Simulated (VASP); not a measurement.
# BaTiO₃: convergence, spontaneous polarisation by Berry phases

BaTiO₃, R3m (no. 160), 5 atoms in the cell. LDA, Berry-phase polarisation along a path; PAW potentials Ba_sv, Ti_sv, O (LDA set). VASP 6.6.1.

Wanted: polarisation against the centrosymmetric parent within 0.01 C/m²; energy over the polar cell at the parent within 0.002 eV/atom.

Geometry: relaxed with this functional.

Polarisation against the centrosymmetric parent: it's counted from the nearest centrosymmetric cell (step 0 of the path), in the lattice of the polar one.

The series start from Points on the path: 5; k mesh: 6x6x6; Plane-wave cutoff (eV): 520; SCF threshold (eV): 1e-6; Precision mode: Accurate. Each series keeps the choices made before it, and each single choice may use up half of a tolerance. Times cover all steps of a run.

## Points on the path

| Points on the path | Polarisation against the centrosymmetric parent (C/m²) | Energy over the polar cell at the parent (eV/atom) | Time (s) |
|---|---|---|---|
| 3 | 0.304 | 0.0022 | 37 |
| 5 | 0.304 | 0.0022 | 54 |
| 9 (reference) | 0.304 | 0.0022 | 112 |

Chosen: 3, the loosest value from which every tighter one stays within half of the tolerance.

## k mesh

| k mesh | Polarisation against the centrosymmetric parent (C/m²) | Energy over the polar cell at the parent (eV/atom) | Time (s) |
|---|---|---|---|
| 2x2x2 | 0.313 | 0.0455 | 5.1 |
| 4x4x4 | 0.301 | 0.0042 | 15 |
| 6x6x6 | 0.304 | 0.0022 | 37 |
| 8x8x8 (reference) | 0.305 | 0.0021 | 75 |

Chosen: 6x6x6.

## Plane-wave cutoff (eV)

| Plane-wave cutoff (eV) | Polarisation against the centrosymmetric parent (C/m²) | Energy over the polar cell at the parent (eV/atom) | Time (s) |
|---|---|---|---|
| 320 | 0.304 | 0.0024 | 19 |
| 400 | 0.304 | 0.0025 | 27 |
| 460 | 0.304 | 0.0022 | 28 |
| 520 | 0.304 | 0.0022 | 37 |
| 640 (reference) | 0.304 | 0.0024 | 53 |

Chosen: 320.

## SCF threshold (eV)

| SCF threshold (eV) | Polarisation against the centrosymmetric parent (C/m²) | Energy over the polar cell at the parent (eV/atom) | Time (s) |
|---|---|---|---|
| 1e-5 | 0.304 | 0.0024 | 18 |
| 1e-6 | 0.304 | 0.0024 | 19 |
| 1e-7 (reference) | 0.304 | 0.0024 | 20 |

Chosen: 1e-5.

## Precision mode

| Precision mode | Polarisation against the centrosymmetric parent (C/m²) | Energy over the polar cell at the parent (eV/atom) |
|---|---|---|
| Accurate | 0.304 | 0.0024 |
| Normal | 0.304 | 0.0021 |
| Single | 0.304 | 0.0016 |

Chosen: Accurate.

## All choices together

| Input | Polarisation against the centrosymmetric parent (C/m²) | Energy over the polar cell at the parent (eV/atom) | Time (s) |
|---|---|---|---|
| program defaults, k mesh 4x4x4 (naive) | no result | no result | 7.0 |
| chosen settings | 0.304 | 0.0024 | 18 |
| reference settings throughout | 0.305 | 0.0022 | 382 |

The tolerance is met.

## The input

INCAR:
```
SYSTEM = BaTiO3
PREC = Accurate
ENCUT = 320
EDIFF = 1E-5
ISMEAR = 0
SIGMA = 0.02
LREAL = .FALSE.
LASPH = .TRUE.
ALGO = Normal
NELM = 120
LWAVE = .FALSE.
LCHARG = .FALSE.
GGA = CA
LCALCPOL = .TRUE.
DIPOL = 0.127 0.213 0.319
KPAR = 1
```

KPOINTS:
```
Automatic mesh
0
Gamma
  6 6 6
  0 0 0
```

POSCAR.step1:
```
BaO3Ti
 1.0000000000000000
     2.7990084283785386    1.6160082695323601    2.2893858163284189
    -2.7990084283785386    1.6160082695323601    2.2893858163284189
    -0.0000000000000000   -3.2320165391624665    2.2893858163275400
 Ba  Ti  O
   1   1   3
Direct
  1.0038399999999994  1.0038399999999994  1.0038399999999998
  0.5038399999999996  0.5038399999999995  0.5038399999999996
  0.5038399999999996  0.0038399999999996  0.5038399999999996
  0.0038399999999997  0.5038399999999997  0.5038399999999996
  0.5038399999999996  0.5038399999999996  0.0038399999999997
```

POSCAR.step2:
```
BaO3Ti
 1.0000000000000000
     2.7990084283785386    1.6160082695323601    2.2893858163284189
    -2.7990084283785386    1.6160082695323601    2.2893858163284189
    -0.0000000000000000   -3.2320165391624665    2.2893858163275400
 Ba  Ti  O
   1   1   3
Direct
  1.0017004117236366  1.0017004117236366  1.0017004117236368
  0.4971367697692147  0.4971367697692147  0.4971367697692148
  0.5060061976791723  0.0083504231488020  0.5060061976791724
  0.0083504231488020  0.5060061976791723  0.5060061976791724
  0.5060061976791723  0.5060061976791723  0.0083504231488022
```

POSCAR.step3:
```
BaO3Ti
 1.0000000000000000
     2.7990084283785386    1.6160082695323601    2.2893858163284189
    -2.7990084283785386    1.6160082695323601    2.2893858163284189
    -0.0000000000000000   -3.2320165391624665    2.2893858163275400
 Ba  Ti  O
   1   1   3
Direct
  0.9995608234472733  0.9995608234472732  0.9995608234472738
  0.4904335395384298  0.4904335395384298  0.4904335395384298
  0.5081723953583451  0.0128608462976045  0.5081723953583451
  0.0128608462976045  0.5081723953583451  0.5081723953583451
  0.5081723953583451  0.5081723953583451  0.0128608462976046
```

Commands (each step's output is kept before the next begins):
```
cat potpaw_LDA.64/Ba_sv/POTCAR potpaw_LDA.64/Ti_sv/POTCAR potpaw_LDA.64/O/POTCAR > POTCAR
cp POSCAR.step1 POSCAR
mpirun -np 4 vasp_std > vasp.out
rm WAVECAR CHG
cp POSCAR.step2 POSCAR
mpirun -np 4 vasp_std > vasp.out
rm WAVECAR CHG
cp POSCAR.step3 POSCAR
mpirun -np 4 vasp_std > vasp.out
```

Limits: two points leave the branch of the polarisation undecided; differences of forces, stresses or dipoles magnify SCF noise, so a threshold of 1e-7 eV is safer than a looser one that happens to pass; the cell was relaxed beforehand at a higher cutoff and on a dense mesh; whether these settings would do for relaxing it wasn't tried.

The chosen input took VASP 6.6.1 18 s on 4 cores (AMD EPYC 9R45 (Zen 5)), a shared host.

## An input that fails: wide smearing, so the filled bands are not separate

VASP's message: The calculation of the macroscopic polarization by means of the Berry-phase expressions (LCALCPOL=.TRUE.) requires your system to be insulating. This does not seem to be the case. VASP will skip this part of your ….

Changes against the starting input:
```
(all steps)
- ISMEAR = 0
- SIGMA = 0.02
+ ISMEAR = -1
+ SIGMA = 1.0
```
